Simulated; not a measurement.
All numbers below come from DFT PBE, scalar-relativistic, plane waves, PAW. All cells share a 420 eV cutoff and Γ-centred k meshes spaced at most about 0.3 Å⁻¹ (about 0.25 or finer for metals, 2π included). No spin polarisation.

Each guess is relaxed in cell and atoms at zero pressure, on a coarse mesh first where it starts far from rest and then on a converged one. The steps can't lower the symmetry of the start, but it can rise. Energies are static (0 K, no zero-point motion).

Two unrelaxed guesses for Hf5Br:

A.

```cif
data_structure
_symmetry_space_group_name_H-M 'P6/mmm'
_symmetry_Int_Tables_number 191
_cell_length_a 5.8317
_cell_length_b 5.8317
_cell_length_c 4.6801
_cell_angle_alpha 90.000
_cell_angle_beta 90.000
_cell_angle_gamma 120.000
_cell_volume 137.84
loop_
_atom_site_label
_atom_site_type_symbol
_atom_site_symmetry_multiplicity
_atom_site_Wyckoff_symbol
_atom_site_fract_x
_atom_site_fract_y
_atom_site_fract_z
_atom_site_occupancy
Hf1 Hf 2 c 0.33333 0.66667 0.00000 1
Hf2 Hf 3 g 0.50000 0.00000 0.50000 1
Br1 Br 1 a 0.00000 0.00000 0.00000 1
```

B.

```cif
data_structure
_symmetry_space_group_name_H-M 'P-62m'
_symmetry_Int_Tables_number 189
_cell_length_a 5.9278
_cell_length_b 5.9278
_cell_length_c 5.3439
_cell_angle_alpha 90.000
_cell_angle_beta 90.000
_cell_angle_gamma 120.000
_cell_volume 162.62
loop_
_atom_site_label
_atom_site_type_symbol
_atom_site_symmetry_multiplicity
_atom_site_Wyckoff_symbol
_atom_site_fract_x
_atom_site_fract_y
_atom_site_fract_z
_atom_site_occupancy
Hf1 Hf 3 g 0.67738 0.00000 0.50000 1
Hf2 Hf 2 c 0.33333 0.66667 0.00000 1
Br1 Br 1 a 0.00000 0.00000 0.00000 1
```

Question: Where do they end, and which end is lower?

Answer: B ends lower, by 0.57 eV/atom. A: P6/mmm at 23.0 Å³/atom → P6/mmm at 25.9 Å³/atom; B: P-62m at 27.1 Å³/atom → P-62m at 22.2 Å³/atom. Counting Hf atoms around Br (those within 1.25 times the shortest such distance or 1.15 times the sum of covalent radii, 1.27 where that leaves under three; a plus sign parts nearer from farther groups), the end of A has Br 6+12 and the end of B has Br 12. End of A. Conventional cell: a = 5.994 Å, c = 4.993 Å. Around Hf on a site of symmetry -6m2 lie 6 Hf at 3.04 Å, 3 Br at 3.46 Å and 3 Hf at 3.46 Å; around Hf on a site of symmetry mmm lie 8 Hf at 3.00–3.04 Å and 4 Br at 3.90 Å; around Br lie 6 Hf at 3.46 Å and 12 Hf at 3.90 Å. End of B. Conventional cell: a = 5.459 Å, c = 5.170 Å. Around Hf on a site of symmetry m2m lie 10 Hf at 3.14–3.17 Å and 2 Br at 3.17 Å; Hf on a site of symmetry -6 is surrounded by 3 Br at 3.15 Å and 9 Hf at 3.15–3.16 Å; Br has 12 Hf at 3.15–3.17 Å.

Ends held by symmetry can be saddle points. Even the lowest of the cells shown lies +0.21 eV/atom against the elements. Spin–orbit coupling, which can matter for Hf, is left out. A magnetic state wasn't ruled out in cells without spin, among them P-62m, P6/mmm. Some structure types and database cells were kept out of the candidates from the start, so a known form may be missing.
